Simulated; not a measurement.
The calculation used an electronic-structure code, DFT PBE, scalar-relativistic, plane waves, PAW. All cells share a 420 eV cutoff and Γ-centred k meshes spaced at most about 0.3 Å⁻¹ (2π included). No spin polarisation.

Each guess is relaxed in cell and atoms at zero pressure, on a coarse mesh first where it starts far from rest and then on a converged one. The steps can't lower the symmetry of the start, but it can rise. Energies are static (0 K, no zero-point motion).

Two unrelaxed guesses for Sc₅GaN₆:

A.

```
Sc Ga N
1.0
     5.96193    0.00000    0.00000
    -2.98097    5.16318    0.00000
     0.00000    0.00000    5.60462
Sc Ga N
5 1 6
Cartesian
  2.9810 1.7210 2.7972
  0.0000 3.4421 2.7972
  3.9746 0.0000 5.5995
  0.9936 1.7210 5.5995
  -1.9873 3.4421 5.5995
  0.0000 0.0000 2.7972
  0.0000 0.0000 4.9092
  2.9810 1.7210 4.9092
  0.0000 3.4421 4.9092
  3.9746 0.0000 2.1069
  0.9936 1.7210 2.1069
  -1.9873 3.4421 2.1069
```

B.

```
Sc Ga N
1.0
     3.43878    0.00000    0.00000
     0.00000    3.43878    0.00000
     0.00000    0.00000   14.58952
Sc Ga N
5 1 6
Direct
  0.00000 0.00000 0.83333
  0.50000 0.50000 0.00000
  0.00000 0.00000 0.16667
  0.50000 0.50000 0.33333
  0.50000 0.50000 0.66667
  0.00000 0.00000 0.50000
  0.00000 0.00000 0.00000
  0.50000 0.50000 0.16667
  0.00000 0.00000 0.33333
  0.50000 0.50000 0.50000
  0.00000 0.00000 0.66667
  0.50000 0.50000 0.83333
```

Task: Do they relax into the same structure? If not, which is lower?

Result: No. B ends lower, by 50 meV/atom. A: P31m at 14.4 Å³/atom → P31m at 13.2 Å³/atom; B: P4/mmm at 14.4 Å³/atom → P4/mmm at 11.3 Å³/atom. Counting N atoms around Ga and Sc (those within 1.25 times the shortest such distance or 1.15 times the sum of covalent radii, 1.27 where that leaves under three), the end of A has Sc 5, Ga 5 and the end of B has Sc 6, Ga 6. End of A. Conventional cell: a = 6.360 Å, c = 4.512 Å. Sc on a site of symmetry 3 is surrounded by 5 N at 2.16–2.26 Å and 6 Sc at 3.11–3.12 Å; around Ga lie 3 N at 2.05 Å, 1 N at 2.18 Å, 1 N at 2.33 Å and 6 Sc at 3.04–3.09 Å; around N on a site of symmetry 3m lie 3 Sc at 2.07 Å, 1 Ga at 2.18 Å and 1 Ga at 2.33 Å; 3 more sites not described. End of B. Conventional cell: a = 3.174 Å, c = 13.399 Å. Sc on a site of symmetry 4mm is surrounded by 6 N at 2.24–2.27 Å; Ga is surrounded by 6 N at 2.17–2.24 Å and 8 Sc at 3.11 Å; N on a site of symmetry 4/mmm has 6 Sc at 2.24–2.26 Å; 5 more sites not described.

Ends held by symmetry can be saddle points.
